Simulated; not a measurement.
# SrTe: a single-point run

Aim: a sound single-point run of SrTe. The structure is shown as the input types it.

Program: an electronic-structure code. Level of theory: density functional or hybrid calculation with the settings of its input, plane waves (as first typed). These are calculated values, not measurements.

5 further runs of the same task are left out: 2 for a known fault of the program, 3 that didn't finish.

### 1 Starting point

The structure is cubic, space group Fm-3m (No. 225). Conventional cell: a = 6.706 Å, b = 6.706 Å, c = 6.706 Å, α = 90.00°, β = 90.00°, γ = 90.00°. Around Sr (site symmetry m-3m) lie 6 Te at 3.35 Å. Te (site symmetry m-3m) has 6 Sr at 3.35 Å as nearest neighbours.

Coordinates:

```
Sr Te
1.0
     0.00000    3.35276    3.35276
     3.35276    0.00000    3.35276
     3.35276    3.35276    0.00000
Sr Te
1 1
Direct
  0.00000 0.00000 0.00000
  0.50000 0.50000 0.50000
```

### 2 The run

input.yaml reads:

```yaml
crystal:
  lattice:
    - [0.0, 3.3527582052, 3.3527582052]
    - [3.3527582052, 0.0, 3.3527582052]
    - [3.3527582052, 3.3527582052, 0.0]
  atoms:
    - { symbol: Sr, position: [0.0, 0.0, 0.0] }
    - { symbol: Te, position: [0.5, 0.5, 0.5] }
kpoints:
  mp_grid: { grid: [4, 4, 4] }
hamiltonian:
  xc: pbe
scf:
  occupations: { method: fixed }
  n_extra_bands: 4
  convergence: { dr2_threshold: 0.01 }
  max_iter: 77
output:
  forces: true
  stress: true
  eigenvalues: true
```

The run is started by

```console
dft run input.yaml --threads 4 --pin off --max-ram 3686MiB --backend cpu --events-out ev --progress --plain --runs-dir out
```

**Question.** How will this run end, and is anything wrong with its input?

The run converged and reported no error, with warnings (force scf threshold loose, stress scf threshold loose). Its log warns: «scf.convergence.dr2_threshold = 1e-2 eV is looser than this run's default, which is 1e-7 eV or tighter. The error in the forces grows as the threshold's square root ...»

The threshold asked is loose, but the program put off the close and ended at dr2 = 1.0e-10, so little accuracy was lost here.

Run again and compare: delete scf.convergence.dr2_threshold (the default then holds).

Time and hardware: of two timed runs behind this (inputs of 2 atoms), the shorter took 1.2 s of wall time and the longer 1.8 s, on 4 threads (processor not recorded). For example: PBE single point, 1.2 s. The program was a development build.
